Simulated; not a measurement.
Te2Pb3Se: competing structures

All numbers below come from DFT PBE, scalar-relativistic, plane waves, PAW. All cells share a 420 eV cutoff and Γ-centred k meshes spaced at most about 0.3 Å⁻¹ (2π included). No spin polarisation.

Formation energies are uncorrected and refer to the elements' standard structures at the same level.

These are static total energies at zero pressure. Larger cells and other orderings weren't all tried, so the list isn't exhaustive. No dispersion correction is applied, so the spacing and binding between layers, chains or molecules are poorly described (Cmcm), and this can change margins and order among such cells. Spin–orbit coupling, which can matter for Pb and Te, is left out. Kohn–Sham gaps at this level usually fall short of measured ones. The missing spin–orbit coupling can work the other way here. The reference forms of Se and Te are held partly by dispersion forces, which this level lacks.

Invented guesses were relaxed alike, and ends that match in structure were merged. ΔE counts from the first row. Coordination counts Se or Te atoms around Pb (for each partner element, those within 1.25 times its shortest distance or 1.15 times the sum of covalent radii, where it is the nearest in units of that sum or under 1.3; a plus sign parts groups by distance over the sum of covalent radii; a slash parts the counts of unlike sites). The ends were matched against large subsets of the Crystallography Open Database and the Materials Project, so a missing match doesn't prove that a structure is unreported.

```
#                                        reached from  type and space group  atoms  Å³/atom  coordination  ΔE (meV/atom)  gap on mesh (eV)  in databases                                                                                                             checks
1                Te and Se ordered on rock salt sites       P-3m1 (No. 164)      6     33.5          Pb 6              0              0.69      no match                                                                                no imaginary mode on a 2×2×1 q mesh
2  a relaxed cell, shaken at random and relaxed again         Pmmn (No. 59)     12     33.8      Pb 5+1/6              7              0.71      no match  phonons real on a 1×1×2 q mesh, imaginary between its points (to 23i cm⁻¹, which can come from the interpolation)
3  a relaxed cell, shaken at random and relaxed again         Imm2 (No. 44)      6     34.0      Pb 4+2/6             10              0.72      no match                                                                                                                  -
4                Te and Se ordered on rock salt sites      I4/mmm (No. 139)      6     33.7          Pb 6             13              0.52      no match                                                                                                                  -
5                     Te/Se ordered on a cell of PbSe         Cmcm (No. 63)     12     34.0          Pb 5             50              0.93      no match                                                                                                                  -
```

The lowest: Space group P-3m1 (No. 164), trigonal, a = 4.560 Å, c = 11.172 Å. Te is surrounded by 6 Pb at 3.27 Å; Pb on a site of symmetry 3m has 3 Se at 3.14 Å and 3 Te at 3.27 Å; Pb on a site of symmetry -3m has 6 Te at 3.27 Å; Se is surrounded by 6 Pb at 3.14 Å. Its energy over the elements is −0.454 eV/atom. It lies below the elements, which doesn't yet make it stable against other compounds or structures. An observed structure of this formula, if there is one, may be missing.

```
Te Pb Se
1.0
     4.56026    0.00000    0.00000
    -2.28013    3.94930    0.00000
     0.00000    0.00000   11.17207
Te Pb Se
2 3 1
Direct
  0.33333 0.66667 0.67338
  0.66667 0.33333 0.32662
  0.66667 0.33333 0.84733
  0.00000 0.00000 0.50000
  0.33333 0.66667 0.15267
  0.00000 0.00000 0.00000
```

The second: Space group Pmmn (No. 59), orthorhombic, a = 4.554 Å, b = 13.672 Å, c = 6.521 Å. Te has 6 Pb at 3.26–3.27 Å; around Pb on a site of symmetry m lie 2 Se at 3.13 Å and 4 Te at 3.26–3.27 Å; around Pb on a site of symmetry mm2 lie 1 Se at 2.99 Å, 4 Te at 3.27 Å and 1 Se at 3.53 Å; Se has 5 Pb at 2.99–3.13 Å and 1 Pb at 3.53 Å. Counting Se or Te atoms around Pb, the first has Pb 6 and the second has Pb 5+1/6. Shaken at random and relaxed again, row 1 came back. Shaken at random and relaxed again, row 5 falls into row 2, 43 meV/atom lower, so it is a saddle point or a shallow minimum. Cells without such a test can be saddle points.

```cif
data_structure
_symmetry_space_group_name_H-M 'Pmmn:1'
_symmetry_Int_Tables_number 59
_cell_length_a 4.5538
_cell_length_b 13.6718
_cell_length_c 6.5206
_cell_angle_alpha 90.000
_cell_angle_beta 90.000
_cell_angle_gamma 90.000
_cell_volume 405.96
loop_
_atom_site_label
_atom_site_type_symbol
_atom_site_symmetry_multiplicity
_atom_site_Wyckoff_symbol
_atom_site_fract_x
_atom_site_fract_y
_atom_site_fract_z
_atom_site_occupancy
Te1 Te 4 e 0.00000 0.17102 0.25087 1
Pb1 Pb 4 e 0.00000 0.15711 0.75128 1
Pb2 Pb 2 b 0.00000 0.50000 0.77854 1
Se1 Se 2 b 0.00000 0.50000 0.23663 1
```

Some candidate types were left out of the draw beforehand, so a known form may be missing.
